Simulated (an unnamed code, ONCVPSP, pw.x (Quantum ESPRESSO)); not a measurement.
Ga (Z = 31): does the ONCV potential hold in the solid?

| Item | Value |
| --- | --- |
| Element | Ga |
| Generator | ONCVPSP 4.0.1.1 (patched build) |
| Type | optimised norm-conserving Vanderbilt (ONCV) |
| Functional | PBE |
| Relativity | scalar-relativistic |
| Frozen core | [Ar] 3d10 |
| Valence charge | 3 |
| Reference configuration | 4s1 (charge +2) |
| Partial waves | 4s: rc 1.85 bohr, ncon 4, nbas 8, qcut 4.5 1/bohr, 2 projectors, debl 3.9 Ha; p scattering state at 0.04 Ha: rc 1.95 bohr, ncon 5, nbas 9, qcut 4 1/bohr, 2 projectors, debl 3 Ha; d scattering state at 0.17 Ha: rc 1.60 bohr, ncon 3, nbas 7, qcut 5.4 1/bohr, 2 projectors, debl 3.4 Ha |
| Local potential | polynomial inside 1.50 bohr (lpopt 3, dvloc0 3 Ha) |
| Core correction | polynomial model core, fcfact 0.45 |

In the p channel the program set the typed energies aside and used 0.050, 3.050 Ha.

Atomic tests: cutoffs needed: 8.1 Ha and 11 Ha (the cutoffs (Ha) at which the residual kinetic energy of the hardest occupied pseudo-wave falls to 1 and 0.1 mHa per electron) The cutoffs count occupied waves only; projector 2 of the d channel, the hardest unoccupied one, needs 136 Ha at the loose tolerance.; ghost test: no bound ghost flagged; GHOST(+) flagged for d at 41.7 eV, s at 196.8 eV; largest excitation error: -80 meV (all-electron minus pseudo) for 4s2 4p1, out of 4 test configurations.

Crystal test: bcc Ga in pw.x 7.5, no spin, 14³ k-points, Fermi–Dirac smearing 0.01 Ry, cutoffs 50/200 Ry. The reference is all-electron LAPW (unnamed code) with the same functional, mesh and smearing; V0 and B0 come from Birch–Murnaghan fits to the pressures at five volumes. Errors are pseudo minus all-electron; Δ is the rms difference of the E(V) curves that follow from these fits, minima aligned, over ±6 % about the mean V0. Mesh and smearing are coarse, so the numbers serve the comparison and aren't converged zero-temperature values; the lattice is a test structure that the element need not adopt.

```json
{"V (Å³/atom)": "18.452", "P all-electron (GPa)": "2.00", "P pseudo (GPa)": "-1.64"}
{"V (Å³/atom)": "18.937", "P all-electron (GPa)": "0.61", "P pseudo (GPa)": "-2.73"}
{"V (Å³/atom)": "19.423", "P all-electron (GPa)": "-0.57", "P pseudo (GPa)": "-3.64"}
{"V (Å³/atom)": "19.909", "P all-electron (GPa)": "-1.57", "P pseudo (GPa)": "-4.40"}
{"V (Å³/atom)": "20.394", "P all-electron (GPa)": "-2.44", "P pseudo (GPa)": "-5.04"}
```

All-electron: a0 = 3.373 Å (V0 = 19.18 Å³/atom), B0 = 46.6 GPa.

Pseudopotential: mean pressure error (GPa): -3.10. The pressure does not cross zero within the volumes sampled, so no fit is given. This is a poor potential for the solid. The generator flags a localised state at positive energy (d at 42 eV).

Task: At the middle volume, how do free energy and pressure move when the wave cutoff is lowered (ecutrho kept at four times it)?

Result:

```tsv
cutoff (Ry)	shift of F (meV/atom)	shift of P (GPa)
22	+39.1	+0.47
30	+11.8	+0.09
40	+3.8	+0.30
```

The run at the middle volume (104 k-points, 6 iterations) took about 11 s on one core of a shared host (Neoverse-N1, 64 threads, 124 GiB, load 59).
